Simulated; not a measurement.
Computed with DFT PBE, scalar-relativistic, plane waves, PAW. Cutoff 420 eV, Γ-centred 6×6×2 mesh (8-atom cell), Gaussian smearing of 0.02 eV, no spin polarisation.

Formation energies are uncorrected and refer to the elements' standard structures at the same level.

Problem. Suggest a trial structure for a tetragonal semiconductor with formula Mg3ZnTe4, with a gap near 1.8 eV, a formation energy near −0.77 eV/atom and about 33 Å³ per atom, in a cell of 8 atoms. Its symmetry should be P-4m2 (No. 115).

Solution. Mg3ZnTe4, space group P-4m2 (No. 115). Mg on a site of symmetry -4m2 is surrounded by 4 Te at 2.81 Å; Mg on a site of symmetry 2mm is surrounded by 4 Te at 2.81 Å; around Zn lie 4 Te at 2.71 Å; Te on its first site is surrounded by 4 Mg at 2.81 Å; 1 more site not described.

```xyz
8
Lattice="4.5332 0.0000 0.0000 0.0000 4.5332 0.0000 0.0000 0.0000 12.9237" Properties=species:S:1:pos:R:3 pbc="T T T"
Mg    0.0000    0.0000    0.0000
Mg    2.2666    2.2666    3.3165
Mg    2.2666    2.2666    9.6071
Zn    0.0000    0.0000    6.4618
Te    2.2666    0.0000    1.6587
Te    0.0000    2.2666    4.9774
Te    2.2666    0.0000    7.9463
Te    0.0000    2.2666   11.2650
```

The volume per atom is 33.20 Å³ and the density is 4.06 g/cm³. The formation energy is −0.768 eV/atom and the gap on the 6×6×2 mesh of the 8-atom cell is 1.82 eV.

The cell was found from a structure generator's guess, not taken from experiment. The answer needn't be unique; the calculation gave this one.

Spin–orbit coupling, which can matter for Te, is left out. Kohn–Sham gaps at this level usually fall short of measured ones. The missing spin–orbit coupling can work the other way here. The reference form of Te is held partly by dispersion forces, which this level lacks. A later test with randomly moved atoms came back to the same energy, though modes that don't fit the test's cell weren't probed.

Wall-clock times with 8 atoms in the input, where recorded: PBE single point, 12 s; PBE cell relaxation (2 runs), 93 s to 2.5 min each. They ran on one thread of Arm Neoverse V2. Launch command: `dft run input.yaml --threads 1 --pin off --max-ram 2560MiB --backend cpu --events-out ev --progress --plain --runs-dir out`. The times give a sense of scale, and aren't a controlled comparison. The hosts were shared with other jobs. The program was a development build.
